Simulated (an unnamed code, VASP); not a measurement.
**Fe in VASP and in the unnamed code**

File INCAR:

```
  PREC = Accurate
  ENCUT = 520
  EDIFF = 1E-6
  ISMEAR = -1
  SIGMA = 0.1
  LREAL = False
  LASPH = True
  NELM = 100
  ALGO = Normal
  ISIF = 2
  LWAVE = False
  LCHARG = False
  GGA = PS
  NBANDS = 15
```

The input KPOINTS:

```
regular mesh
0
Gamma
  17 17 9
```

POSCAR

```
Fe
1.0
    2.4299880582      0.0000000000      0.0000000000
   -1.2149940291      2.1044313892      0.0000000000
    0.0000000000      0.0000000000      3.8428389674
Fe
2
Direct
    0.3333333333      0.6666666667      0.2500000000
    0.6666666667      0.3333333333      0.7500000000
```

Input for the unnamed code:

```yaml
crystal:
  lattice:
    - [2.4299880582, 0.0, 0.0]
    - [-1.2149940291, 2.1044313892, 0.0]
    - [0.0, 0.0, 3.8428389674]
  atoms:
    - { symbol: Fe, position: [0.3333333333, 0.6666666667, 0.25] }
    - { symbol: Fe, position: [0.6666666667, 0.3333333333, 0.75] }
hamiltonian:
  xc: pbesol
  pseudopotentials:
    kind: paw
    paw:
      Fe: "pseudopotentials/Fe.paw"
basis:
  ecutwfc: 420
  fft_grid_basis: typed
kpoints:
  mp_grid: { grid: [17, 17, 9], shift: [0, 0, 0] }
magnetization:
  spin_polarized: false
scf:
  occupations: { method: fermi_dirac, width: 0.1 }
  lower_state_search: "off"
output:
  stress: true
```

Alike in both runs: task single point; functional PBEsol; k mesh 17 × 17 × 9; occupations fermi-dirac, width 0.1 eV; no spin polarisation.

|  | VASP | unnamed code |
| --- | --- | --- |
| version | VASP 6.6.1 | unnamed code |
| potentials or method | VASP PAW PBE potentials, release 64 (Fe) | plane waves (420 eV) with PAW, scalar-relativistic |
| plane-wave cutoff (eV) | 520 | 420 |
| valence electrons in the cell | 16 | 32 |

The unnamed code gave:

| Item | Value |
| --- | --- |
| pressure (GPa) | 0.0 |
| largest component of the traceless stress (GPa) | 0.13 |

Problem. Estimate VASP's values.

Solution. Pressure (GPa): -0.4; largest component of the traceless stress (GPa): 0.01.

The two sets of potentials don't hold the same shells in valence. The unnamed code warned: «pseudo_functional_mismatch».

Caveats: the PAW data sets were made with another functional, which shifts forces and pressure a little (VASP); the run has no spin polarisation. Spin polarisation is off, so any magnetic state and its effect on volume and gap are missing.
